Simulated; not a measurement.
## SnTeS₄ (P-3m1) at 4 levels of theory

One geometry, relaxed with PBE; plane waves with PAW potentials, scalar-relativistic unless the row names spin-orbit coupling. No spin polarisation but for the spin–orbit row. Gaps are the least over mesh and band path; pressure is positive in compression, and isn't given for hybrids.

```
Sn Te S
1.0
     3.76274    0.00000    0.00000
    -1.88137    3.25862    0.00000
     0.00000    0.00000   13.77825
Sn Te S
1 1 4
Cartesian
  0.0000 0.0000 6.8891
  0.0000 0.0000 0.0000
  1.8814 1.0862 12.2043
  1.8814 1.0862 5.4314
  0.0000 2.1724 8.3469
  0.0000 2.1724 1.5740
```

```csv
level,cutoff (eV),k mesh,gap (eV),pressure (GPa)
PBE,420,12×12×2,0.62,0.0
```

**Question.** What comes out on the same cell with r2SCAN, HSE06, PBE with spin-orbit coupling?

**Answer.**
```json
{"level": "r2SCAN", "cutoff (eV)": "500", "k mesh": "12×12×2", "gap (eV)": "0.76", "pressure (GPa)": "-1.5"}
{"level": "HSE06", "cutoff (eV)": "420", "k mesh": "6×6×2", "gap (eV)": "1.16", "pressure (GPa)": "-"}
{"level": "PBE with spin-orbit coupling", "cutoff (eV)": "420", "k mesh": "12×12×2", "gap (eV)": "0.59", "pressure (GPa)": "0.0"}
```

Spin-orbit coupling matters for the bands of heavy elements and enters only rows that name it. The cell holds layers, chains or molecules and no dispersion correction was added, so their binding is poorly described.

The structure comes from a generated guess; another structure or a mixture of phases may lie lower.

Wall-clock times with 6 atoms in the input, where recorded: PBE cell relaxation (2 runs), 15 s to 1.8 min each; PBE single point, 1.9 min; r2SCAN single point, 2.7 min; PBE single point with spin-orbit coupling, 3.9 min; HSE06 single point, 35 min. They ran on one thread of Intel Xeon at 2.7 GHz. Each time covers all that its run computed. The hosts were shared, so the times are rough. The program was a development build.
